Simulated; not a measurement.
# λ, α²F and ρ(T) of SrCa in the L10 ordering

Aim: how strongly do electrons couple to phonons in SrCa in the L10 ordering, and what resistivity does that give?

Program: an electronic-structure code. Level of theory: DFT PBE, scalar-relativistic, plane waves, PAW. Results are calculated unless marked as measured.

The structure was built from a prototype and need not be the compound's stable phase.

### 1. The starting structure

The structure is tetragonal, space group P4/mmm (No. 123). The conventional cell has a = 4.130 Å, b = 4.130 Å, c = 5.841 Å, α = 90.00°, β = 90.00°, γ = 90.00°. Nearest to Ca lie 4 Ca at 4.13 Å and 8 Sr at 4.13 Å. Nearest to Sr lie 4 Sr at 4.13 Å and 8 Ca at 4.13 Å. Farther neighbours are not listed.

### 2. Relaxing cell and atoms

Lattice constant and positions set the bands and the force constants, so the cell is relaxed first.

The input, input.yaml:

```yaml
crystal:
  lattice:
    - [4.12999, 0.0, 0.0]
    - [0.0, 4.12999, 0.0]
    - [0.0, 0.0, 5.84074]
  atoms:
    - { symbol: Ca, position: [0.0, 0.0, 0.0] }
    - { symbol: Sr, position: [0.5, 0.5, 0.5] }
kpoints:
  mp_grid: { grid: [8, 8, 6] }
hamiltonian:
  xc: pbe
scf:
  occupations: { method: gaussian, width: 0.1 }
output:
  forces: true
  stress: true
  eigenvalues: true
  write_density: true
  write_potential: true
  elf: true
  volumetric_format: npy
relax:
  adjacent_minimum: "off"
  f_tol: 0.005
  max_steps: 80
  cell: { stress_tol: 0.05 }
```

Command:

```
> dft run input.yaml --threads 4 --pin off --max-ram 8192MiB --backend cpu --events-out ev --progress --plain --runs-dir out
```

Numbers of over 12 decimals in the logs are rounded to 6 here.

The program printed:

```text
Engine: dft, aarch64-unknown-linux-gnu
Pseudopotentials: kind: paw
Pseudopotential: Ca, paw, valence charge 10, recommended cutoff 420 eV (normal), Ca.paw
Pseudopotential: Sr, paw, valence charge 10, recommended cutoff 420 eV (normal), Sr.paw
Functional definition: PBE
  parameter kappa = 0.804
  parameter beta = 0.066725
  exchange = pbe_x(kappa = kappa, mu = beta*pi^2/3)
  correlation = pbe_c(beta = beta)
Crystal: 2 atoms, lattice volume = 99.624 Å³
Basis set: ecut = 420 eV, 1923 PW (Γ), exchange–correlation on 60×60×80 points (8 copies of the dense FFT grid, shifted against one another)
Bands: 14, of which v1, the nominal top of the filled ones, is band 10 counted from 1 (9 counted from 0)
Symmetry: 16 space group operations
Space group: P4/mmm (ITA 123), of the structure as read, at distance tolerance 4.6e-5 Å
k-points: 60 of 384
Non-local potential: Ca, projectors of the file, l = 0: 3, l = 1: 2, l = 2: 2
Non-local potential: Sr, projectors of the file, l = 0: 3, l = 1: 2, l = 2: 2
PAW form: soft (Blöchl's): semilocal exchange-correlation on the pseudo side does not see the compensation charge
PAW one-centre angular grid: Ca, 110 points (default); XC on 64 Gauss nodes
PAW one-centre angular grid: Sr, 110 points (default); XC on 64 Gauss nodes
Initial density: superposition of atomic densities (neutral atoms: chi_scale 0, normalization atom), corrected by the library's trained network
Initial wavefunctions: pseudopotential atomic-orbital guess
Functional: x = pbe(κ = 0.804, μ = 0.219515), c = pbe(β = 0.066725)
SCF iter   1: F=—  HF=-5361.051680 eV  |F-HF|=—  |Δ(HF+E_count)|=         —  Δρ=1.11e-3  dr2=2.97e-3  ethr=1.77e-3  ⟨swp⟩=8.6  Hψ=6363  notcnv=0
preconditioner: auto → Kerker (q_TF=auto, 2.088 Å⁻¹)  [metal: Δε(μ)=0.011 eV  Ē_g=2.370 eV  σ=0.100 eV  W_gap=0.06  n_scr=14 (ndim 8)  ℏωp=7.4 eV  f_vac=0.000  D(μ)=2.59/eV (n_scr^D=20)]
SCF iter   2: F=—  HF=-5361.052681 eV  |F-HF|=—  |Δ(HF+E_count)|=   1.00e-3  Δρ=7.31e-4  dr2=1.55e-3  ethr=1.49e-5  ⟨swp⟩=2.9  Hψ=2001  notcnv=0
SCF iter   3: F=—  HF=-5361.052551 eV  |F-HF|=—  |Δ(HF+E_count)|=   1.30e-4  Δρ=1.71e-4  dr2=5.45e-5  ethr=7.75e-6  ⟨swp⟩=2.0  Hψ=966  notcnv=0
SCF iter   4: F=—  HF=-5361.052540 eV  |F-HF|=—  |Δ(HF+E_count)|=   1.09e-5  Δρ=8.54e-5  dr2=1.51e-5  ethr=2.73e-7  ⟨swp⟩=2.3  Hψ=1428  notcnv=0
SCF iter   5: F=—  HF=-5361.052539 eV  |F-HF|=—  |Δ(HF+E_count)|=   2.36e-7  Δρ=2.92e-5  dr2=3.54e-6  ethr=7.55e-8  ⟨swp⟩=1.3  Hψ=867  notcnv=0
SCF iter   6: F=—  HF=-5361.052539 eV  |F-HF|=—  |Δ(HF+E_count)|=   6.60e-7  Δρ=9.03e-6  dr2=2.06e-7  ethr=1.77e-8  ⟨swp⟩=1.9  Hψ=931  notcnv=0
SCF iter   7: F=-5361.052539 eV  HF=-5361.052539 eV  |F-HF|=8.26e-10  |Δ(HF+E_count)|=   3.31e-8  Δρ=1.42e-6  dr2=1.92e-9  ethr=5.00e-10  ⟨swp⟩=11.4  Hψ=6626  notcnv=0
SCF 1 converged in 7 iterations: F = -5361.052539 eV  dr2 = 1.92e-9
  greatest PAW one-centre occupation: 0.996 electrons in one spin orbital (limit 2), on the Ca atom at site 0 (counted from 0), in its partial waves of l = 0
relax step   1: F+E_penalty+E_count = -5361.05253870 eV  Δ(F+E_penalty+E_count) = +0.000e0 eV  max|allowed force component| = 8.875e-30 eV/Å  Δτ_max = 0.0000 Å  P = -0.426 GPa  Ω = 99.624 Å³  (7 SCF iters, dr2 threshold 1.00e-7 eV, accepted)
Crystal: 2 atoms, lattice volume = 98.389 Å³
Initial density: handed on by an earlier stage of this run
Initial wavefunctions: those handed on with the density
iter 1 solved again at ethr=6.75e-7 eV; its pass at ethr=3.10e-3 eV (dr2=1.35e-4 eV) is discarded
SCF iter   1: F=—  HF=-5361.055629 eV  |F-HF|=—  |Δ(HF+E_count)|=         —  Δρ=1.51e-4  dr2=2.91e-5  ethr=6.75e-7  ⟨swp⟩=3.1  Hψ=7264  notcnv=0
preconditioner: auto → Kerker (q_TF=auto, 2.092 Å⁻¹)  [metal: Δε(μ)=0.019 eV  Ē_g=2.370 eV  σ=0.100 eV  W_gap=0.11  n_scr=14 (ndim 8)  ℏωp=7.5 eV  f_vac=0.000  D(μ)=2.52/eV (n_scr^D=14)]
SCF iter   2: F=—  HF=-5361.055618 eV  |F-HF|=—  |Δ(HF+E_count)|=   1.04e-5  Δρ=1.02e-4  dr2=1.43e-5  ethr=1.46e-7  ⟨swp⟩=1.0  Hψ=840  notcnv=0
SCF iter   3: F=—  HF=-5361.055620 eV  |F-HF|=—  |Δ(HF+E_count)|=   2.23e-6  Δρ=1.77e-5  dr2=5.57e-7  ethr=7.17e-8  ⟨swp⟩=1.8  Hψ=1093  notcnv=0
SCF iter   4: F=-5361.055621 eV  HF=-5361.055621 eV  |F-HF|=2.02e-9  |Δ(HF+E_count)|=   7.50e-8  Δρ=4.90e-6  dr2=3.59e-8  ethr=1.00e-9  ⟨swp⟩=10.6  Hψ=6274  notcnv=0
SCF 2 converged in 4 iterations: F = -5361.055621 eV  dr2 = 3.59e-8
relax step   2: F+E_penalty+E_count = -5361.05562053 eV  Δ(F+E_penalty+E_count) = -3.082e-3 eV  max|allowed force component| = 4.807e-30 eV/Å  Δτ_max = 0.0000 Å  P = -0.263 GPa  Ω = 98.389 Å³  energy of the carried Pulay correction = +3.221e-5 eV  (4 SCF iters, dr2 threshold 2.00e-7 eV, accepted)
Crystal: 2 atoms, lattice volume = 96.265 Å³
Basis set: ecut = 420 eV, 1891 PW (Γ), exchange–correlation on 60×60×80 points (8 copies of the dense FFT grid, shifted against one another)
iter 1 solved again at ethr=5.72e-7 eV; its pass at ethr=3.10e-3 eV (dr2=1.14e-4 eV) is discarded
SCF iter   1: F=—  HF=-5361.057839 eV  |F-HF|=—  |Δ(HF+E_count)|=         —  Δρ=2.78e-4  dr2=9.39e-5  ethr=5.72e-7  ⟨swp⟩=3.2  Hψ=7682  notcnv=0
preconditioner: auto → Kerker (q_TF=auto, 2.100 Å⁻¹)  [metal: Δε(μ)=0.022 eV  Ē_g=2.385 eV  σ=0.100 eV  W_gap=0.12  n_scr=14 (ndim 8)  ℏωp=7.6 eV  f_vac=0.000  D(μ)=2.43/eV (n_scr^D=14)]
SCF iter   2: F=—  HF=-5361.057840 eV  |F-HF|=—  |Δ(HF+E_count)|=   8.47e-7  Δρ=1.89e-4  dr2=4.64e-5  ethr=4.70e-7  ⟨swp⟩=1.0  Hψ=840  notcnv=0
SCF iter   3: F=—  HF=-5361.057850 eV  |F-HF|=—  |Δ(HF+E_count)|=   9.64e-6  Δρ=3.34e-5  dr2=1.80e-6  ethr=2.32e-7  ⟨swp⟩=1.6  Hψ=1015  notcnv=0
SCF iter   4: F=-5361.057850 eV  HF=-5361.057850 eV  |F-HF|=2.46e-9  |Δ(HF+E_count)|=   8.85e-8  Δρ=9.25e-6  dr2=1.15e-7  ethr=1.00e-9  ⟨swp⟩=8.7  Hψ=6286  notcnv=0
SCF 3 converged in 4 iterations: F = -5361.057850 eV  dr2 = 1.15e-7
relax step   3: F+E_penalty+E_count = -5361.05785004 eV  Δ(F+E_penalty+E_count) = -2.230e-3 eV  max|allowed force component| = 7.889e-30 eV/Å  Δτ_max = 0.0000 Å  P = +0.041 GPa  Ω = 96.265 Å³  energy of the carried Pulay correction = +8.847e-5 eV  (4 SCF iters, dr2 threshold 2.00e-7 eV, accepted)
[...]
relax step   4: F+E_penalty+E_count = -5361.05801709 eV  Δ(F+E_penalty+E_count) = -1.670e-4 eV  max|allowed force component| = 3.254e-30 eV/Å  Δτ_max = 0.0000 Å  P = +0.029 GPa  Ω = 96.357 Å³  energy of the carried Pulay correction = +8.596e-5 eV  (4 SCF iters, dr2 threshold 1.62e-8 eV, accepted)
[...]
relax step   5: F+E_penalty+E_count = -5361.05827178 eV  Δ(F+E_penalty+E_count) = -2.547e-4 eV  max|allowed force component| = 3.279e-30 eV/Å  Δτ_max = 0.0000 Å  P = +0.002 GPa  Ω = 96.571 Å³  energy of the carried Pulay correction = +8.011e-5 eV  (4 SCF iters, dr2 threshold 9.27e-9 eV, accepted)
[...]
relax step   6: F+E_penalty+E_count = -5361.05830639 eV  Δ(F+E_penalty+E_count) = -3.461e-5 eV  max|allowed force component| = 7.913e-30 eV/Å  Δτ_max = 0.0000 Å  P = +0.000 GPa  Ω = 96.599 Å³  energy of the carried Pulay correction = +7.930e-5 eV  (6 SCF iters, accepted)
Initial wavefunctions: pseudopotential atomic-orbital guess (no wavefunctions were taken with the density)
iter 1 solved again at ethr=1.69e-7 eV; its pass at ethr=3.10e-3 eV (dr2=3.37e-5 eV) is discarded
SCF iter   1: F=—  HF=-5361.058238 eV  |F-HF|=—  |Δ(HF+E_count)|=         —  Δρ=2.40e-5  dr2=6.84e-8  ethr=1.69e-7  ⟨swp⟩=3.7  Hψ=9157  notcnv=0
preconditioner: auto → Kerker (q_TF=auto, 2.098 Å⁻¹)  [metal: Δε(μ)=0.016 eV  Ē_g=2.378 eV  σ=0.100 eV  W_gap=0.09  n_scr=14 (ndim 8)  ℏωp=7.6 eV  f_vac=0.000  D(μ)=2.45/eV (n_scr^D=14)]
SCF iter   2: F=—  HF=-5361.058234 eV  |F-HF|=—  |Δ(HF+E_count)|=   4.21e-6  Δρ=1.24e-5  dr2=1.75e-8  ethr=3.42e-10  ⟨swp⟩=2.7  Hψ=1540  notcnv=0
SCF iter   3: F=—  HF=-5361.058234 eV  |F-HF|=—  |Δ(HF+E_count)|=   2.81e-8  Δρ=4.80e-7  dr2=1.11e-10  ethr=8.75e-11  ⟨swp⟩=2.1  Hψ=1419  notcnv=0
SCF iter   4: F=—  HF=-5361.058234 eV  |F-HF|=—  |Δ(HF+E_count)|=  4.82e-11  Δρ=1.24e-7  dr2=2.08e-11  ethr=1.00e-12  ⟨swp⟩=8.1  Hψ=4853  notcnv=0
SCF iter   5: F=-5361.058234 eV  HF=-5361.058234 eV  |F-HF|=9.09e-13  |Δ(HF+E_count)|=  2.73e-12  Δρ=2.87e-8  dr2=2.33e-12  ethr=1.00e-12  ⟨swp⟩=6.0  Hψ=3514  notcnv=0
SCF 7 converged in 5 iterations: F = -5361.058234 eV  dr2 = 2.33e-12
relax step   7: F+E_penalty+E_count = -5361.05823419 eV  Δ(F+E_penalty+E_count) = +7.220e-5 eV  max|allowed force component| = 7.198e-30 eV/Å  Δτ_max = 0.0000 Å  P = +0.000 GPa  Ω = 96.599 Å³  stress off target by 9.82e-4 GPa  SCF on the basis re-selected at this cell (its energy is not comparable with the rows above)  (5 SCF iters)
basis re-selected at this cell: Δ(F+E_penalty+E_count) = +7.220e-5 eV, ΔP = -0.000 GPa vs the last step (what re-selecting the basis moved, of the pressure what is left beyond the Pulay correction that the steps carried, after the strain that the cell walked since its last selection, with what the two solves' SCF thresholds leave and, on support functions, any second-order correction that the steps lacked; it is no m [...]
SCF converged after 5 iterations
Free energy (F): -5361.058234 eV
Harris-Foulkes:  -5361.058234 eV  (|F-HF|=9.09e-13)
Internal energy: -5361.046002 eV  (E = F + TS)
E sigma→0 (E₀):  -5361.052118 eV
Entropy (-TS):   -0.012232 eV (-6.116 meV/atom)
Fermi energy:    5.045909 eV
--- Per-component energies (eV) ---
  E_band       = -311.086985
  E_kinetic    = 517.030315
  E_local      = -1624.066678  (includes V_loc(G=0)·N_el)
  E_nonlocal   = 266.404398
  E_hartree    = 481.693917
  E_xc         = -307.173899
  E_vxc        = -328.701853  (∫ρ·V_xc dr)
  E_paw        = -3552.921738  (= ΣΔE_a)
  E_vpaw       = -105.140981  (= ΣTr[D̂ρ^β])
  E_aug_tail   = -0.000007  (compensation charges beyond the density's cutoff)
  E_ewald      = -1142.012310
  E_smearing   = -0.012232  (= −TS)
  E_closure    = 0.000000  (closes the sum)
  Σ components = -5361.058234   (vs F -5361.058234, Δ=0.00e0)
--- Forces (eV/Å), atoms counted from 1 ---
  atom   1  Ca    -0.00000000    -0.00000000     0.00000000
  atom   2  Sr     0.00000000     0.00000000     0.00000000
  max |Σ_I F_I| component: 1.40e-29 eV/Å
--- Stress (GPa, compression-positive) ---
        0.000527       0.000000       0.000000
        0.000000       0.000527       0.000000
        0.000000       0.000000      -0.000982
  P = ⅓ Tr σ = 0.0000 GPa (0.000 kbar)
--- Band table (eV; the first three rows and the last of 60) ---
  k-point 0: bands = [... 6 lower, -13.2316, -13.2316, 1.2265, 4.5527, 5.4510, 6.2639, 7.2633, 7.2633]
  k-point 1: bands = [... 6 lower, -13.2317, -13.2317, 1.3878, 4.2255, 5.5465, 6.3473, 7.2587, 7.3187]
  k-point 2: bands = [... 6 lower, -13.2317, -13.2317, 1.8552, 3.4421, 5.8248, 6.6946, 6.7827, 7.4788]
  k-point 59: bands = [... 6 lower, -13.3608, -13.2738, 4.9620, 5.4056, 5.4240, 5.4240, 5.8934, 5.8934]
--- Relaxed structure (6 steps of the walk, 6 accepted, 1 SCFs on fresh bases) ---
  F+E_penalty+E_count = -5361.05823419 eV   max|allowed force component| = 7.198e-30 eV/Å   (the final SCF, on the basis selected at the relaxed cell)
  cell:  # Å, volume = 96.5994 Å³
    - [4.132408, 0, 0.0]
    - [0, 4.132408, 0.0]
    - [0.0, 0.0, 5.656767]
  atoms:
    - { symbol: Ca, position: [0, 0, 0.0] }
    - { symbol: Sr, position: [0.5, 0.5, 0.5] }
```

The job ended after 8.5 s (4 threads of Arm Neoverse V2, shared host; peak memory 0.42 GiB).

Step by step:

| step | energy less that of the first step (eV) | largest force component (eV/Å) | pressure (GPa) | volume (Å³) |
| --- | --- | --- | --- | --- |
| 1 | 0.0000 | 0.0000 | -0.43 | 99.62 |
| 2 | -0.0031 | 0.0000 | -0.26 | 98.39 |
| 3 | -0.0053 | 0.0000 | 0.04 | 96.27 |
| 4 | -0.0055 | 0.0000 | 0.03 | 96.36 |
| 5 | -0.0057 | 0.0000 | 0.00 | 96.57 |
| 6 | -0.0058 | 0.0000 | 0.00 | 96.60 |
| 7* | -0.0057 | 0.0000 | 0.00 | 96.60 |

Relaxation steps marked * repeat the geometry before them on a plane-wave basis chosen anew for their cell, so energy and pressure can jump there.

Forces are held to the 16 operations that the run works with; a distortion that breaks them can't arise in this run.

| conventional cell, symmetrised | before | after | change |
| --- | --- | --- | --- |
| a (Å) | 4.130 | 4.132 | +0.1 % |
| b (Å) | 4.130 | 4.132 | +0.1 % |
| c (Å) | 5.841 | 5.657 | -3.1 % |
| volume (Å³/atom) | 49.81 | 48.30 | -3.0 % |

The relaxed structure:

```cif
data_structure
_symmetry_space_group_name_H-M 'P 1'
_symmetry_Int_Tables_number 1
_cell_length_a 4.1324
_cell_length_b 4.1324
_cell_length_c 5.6568
_cell_angle_alpha 90.000
_cell_angle_beta 90.000
_cell_angle_gamma 90.000
_cell_volume 96.60
loop_
_atom_site_label
_atom_site_type_symbol
_atom_site_fract_x
_atom_site_fract_y
_atom_site_fract_z
_atom_site_occupancy
Ca1 Ca 0.00000 0.00000 0.00000 1
Sr2 Sr 0.50000 0.50000 0.50000 1
```

Numbers from this step:

```
pressure          : 2.44e-5 GPa
volume per atom   : 48.30 Å³
metallic on mesh  : yes
gap on the k-mesh : 0 eV
```

Electrostatic potential energy in the ac plane at fractional y = 0.000, with atoms of Ca within 0.2 Å of it. With pseudopotentials it is smooth inside the atoms' cores, unlike the true potential.

Ten even steps from '0' (-54 eV) to '9' (9 eV), each cell a mean:
```
00478999998620
13679999998742
66889999999876
88899999999988
99999999999999
99999999999999
99999999999999
99999999999999
99999999999999
99999999999999
99999999999999
99999999999999
99999999999999
99999999999999
88999999999998
67889999999877
34689999998864
00478999998630
00368999998610
```
Columns run along a (4.1 Å; values clipped at the 3rd and 97th percentile), rows up along c (5.7 Å). Atoms in or near the plane, at fractional coordinates: Ca at (0.00, 0.00).

ELF in the ac plane at fractional y = 0.000, with atoms of Ca within 0.2 Å of it. It is the smooth field of the valence electrons, not physical close to the nuclei.

Values, 19 rows by 14 columns, each cell a mean:
```
0.81 0.85 0.81 0.48 0.07 0.11 0.38 0.48 0.27 0.09 0.17 0.60 0.85 0.84
0.85 0.84 0.67 0.28 0.06 0.15 0.43 0.50 0.32 0.11 0.10 0.39 0.78 0.85
0.67 0.57 0.27 0.09 0.10 0.26 0.48 0.53 0.41 0.20 0.07 0.11 0.40 0.61
0.21 0.16 0.08 0.08 0.21 0.38 0.51 0.53 0.47 0.34 0.14 0.07 0.10 0.18
0.11 0.12 0.17 0.26 0.40 0.47 0.49 0.50 0.49 0.46 0.35 0.23 0.14 0.12
0.36 0.38 0.44 0.48 0.49 0.47 0.44 0.43 0.45 0.48 0.49 0.47 0.41 0.37
0.63 0.63 0.62 0.58 0.51 0.43 0.36 0.34 0.38 0.45 0.54 0.59 0.62 0.63
0.69 0.68 0.65 0.59 0.48 0.38 0.29 0.27 0.32 0.40 0.53 0.61 0.67 0.69
0.70 0.69 0.65 0.58 0.45 0.33 0.24 0.22 0.27 0.36 0.51 0.60 0.67 0.69
0.70 0.69 0.65 0.58 0.45 0.33 0.24 0.22 0.26 0.36 0.50 0.60 0.67 0.69
0.70 0.69 0.65 0.59 0.47 0.36 0.27 0.25 0.29 0.38 0.52 0.61 0.67 0.69
0.66 0.66 0.63 0.59 0.50 0.41 0.33 0.32 0.36 0.43 0.54 0.60 0.65 0.66
0.49 0.50 0.53 0.54 0.51 0.46 0.41 0.40 0.43 0.48 0.53 0.54 0.52 0.50
0.16 0.18 0.25 0.34 0.44 0.48 0.48 0.48 0.48 0.47 0.40 0.31 0.21 0.17
0.10 0.09 0.08 0.12 0.28 0.42 0.51 0.52 0.49 0.39 0.21 0.11 0.08 0.09
0.53 0.42 0.18 0.07 0.12 0.29 0.49 0.53 0.43 0.24 0.08 0.08 0.28 0.46
0.83 0.79 0.53 0.18 0.07 0.19 0.45 0.51 0.36 0.14 0.07 0.26 0.68 0.81
0.84 0.85 0.78 0.43 0.07 0.12 0.39 0.48 0.28 0.09 0.15 0.56 0.84 0.85
0.77 0.84 0.83 0.54 0.08 0.10 0.37 0.47 0.25 0.08 0.21 0.66 0.85 0.81
```
Columns run along a (4.1 Å), rows up along c (5.7 Å). Atoms in or near the plane, at fractional coordinates: Ca at (0.00, 0.00).

Valence density in the ac plane at fractional y = 0.000, with atoms of Ca within 0.2 Å of it. It is the smooth field of the valence electrons, not physical close to the nuclei.

Values in e/Å³, 19 rows by 14 columns, each cell a mean:
```
5.8 4.5 1.8 0.5 0.1 0.1 0.0 0.0 0.1 0.1 0.2 0.7 2.8 5.0
3.4 2.5 0.9 0.3 0.1 0.1 0.0 0.0 0.0 0.1 0.1 0.4 1.5 2.8
0.9 0.6 0.3 0.1 0.1 0.0 0.0 0.0 0.0 0.1 0.1 0.1 0.4 0.7
0.2 0.2 0.1 0.1 0.1 0.0 0.0 0.0 0.0 0.0 0.1 0.1 0.1 0.2
0.1 0.1 0.1 0.1 0.0 0.0 0.0 0.0 0.0 0.0 0.0 0.1 0.1 0.1
0.1 0.1 0.1 0.0 0.0 0.0 0.0 0.0 0.0 0.0 0.0 0.0 0.1 0.1
0.0 0.0 0.0 0.0 0.0 0.0 0.0 0.0 0.0 0.0 0.0 0.0 0.0 0.0
0.0 0.0 0.0 0.0 0.0 0.0 0.0 0.0 0.0 0.0 0.0 0.0 0.0 0.0
0.0 0.0 0.0 0.0 0.0 0.0 0.0 0.0 0.0 0.0 0.0 0.0 0.0 0.0
0.0 0.0 0.0 0.0 0.0 0.0 0.0 0.0 0.0 0.0 0.0 0.0 0.0 0.0
0.0 0.0 0.0 0.0 0.0 0.0 0.0 0.0 0.0 0.0 0.0 0.0 0.0 0.0
0.0 0.0 0.0 0.0 0.0 0.0 0.0 0.0 0.0 0.0 0.0 0.0 0.0 0.0
0.1 0.1 0.0 0.0 0.0 0.0 0.0 0.0 0.0 0.0 0.0 0.0 0.1 0.1
0.1 0.1 0.1 0.1 0.0 0.0 0.0 0.0 0.0 0.0 0.0 0.1 0.1 0.1
0.1 0.1 0.1 0.1 0.0 0.0 0.0 0.0 0.0 0.0 0.1 0.1 0.1 0.1
0.6 0.4 0.2 0.1 0.1 0.0 0.0 0.0 0.0 0.0 0.1 0.1 0.3 0.5
2.2 1.6 0.6 0.2 0.1 0.1 0.0 0.0 0.0 0.1 0.1 0.2 0.9 1.8
5.3 4.0 1.5 0.4 0.1 0.1 0.0 0.0 0.1 0.1 0.2 0.6 2.5 4.5
6.6 5.3 2.2 0.6 0.1 0.1 0.0 0.0 0.1 0.1 0.2 0.9 3.4 5.8
```
Columns run along a (4.1 Å), rows up along c (5.7 Å). Atoms in or near the plane, at fractional coordinates: Ca at (0.00, 0.00).

The largest force is now zero by symmetry and the largest stress component 9.8e-4 GPa.

(Continued in part 2 of 4.)

[Logs are printed without paths, hosts, clocks, repeated set-up lines and the standing remarks that a program may print on its own settings, such as how far it seeks lower states.]

[Hosts, paths, dates, database ids (printed as entryN), source tags and the programs' standing remarks are cut or masked in the printed files.]
